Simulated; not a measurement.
Al₃InSb₄ (I-42m) at 2 levels of theory

One geometry, relaxed with PBE; plane waves with PAW potentials, scalar-relativistic. No spin polarisation. Gaps are the least over mesh and band path; pressure is positive in compression.

```cif
data_structure
_symmetry_space_group_name_H-M 'I-42m'
_symmetry_Int_Tables_number 121
_cell_length_a 6.3222
_cell_length_b 6.3222
_cell_length_c 12.6336
_cell_angle_alpha 90.000
_cell_angle_beta 90.000
_cell_angle_gamma 90.000
_cell_volume 504.97
loop_
_atom_site_label
_atom_site_type_symbol
_atom_site_symmetry_multiplicity
_atom_site_Wyckoff_symbol
_atom_site_fract_x
_atom_site_fract_y
_atom_site_fract_z
_atom_site_occupancy
Al1 Al 2 b 0.50000 0.50000 0.00000 1
Al2 Al 4 d 0.50000 0.00000 0.25000 1
In1 In 2 a 0.00000 0.00000 0.00000 1
Sb1 Sb 8 i 0.73903 0.73903 0.12940 1
```

```csv
level,cutoff (eV),k mesh,gap (eV),pressure (GPa)
PBE,420,6×6×6,0.79,0.0
```

Q: What comes out on the same cell with LDA?

A:
| level | cutoff (eV) | k mesh | gap (eV) | pressure (GPa) |
| --- | --- | --- | --- | --- |
| LDA | 420 | 6×6×6 | 0.61 | -3.0 |

Spin-orbit coupling matters for the bands of heavy elements and is left out.

The structure comes from a generated guess; another structure or a mixture of phases may lie lower.

Wall times with 8 atoms in the input, where recorded: PBE cell relaxation, 59 s; PBE single point, 3 min; LDA single point, 3 min. They ran on one thread of AMD EPYC 9R45 (Zen 5). Each time covers all that its run computed. The hosts were shared with other jobs. The program was a development build.
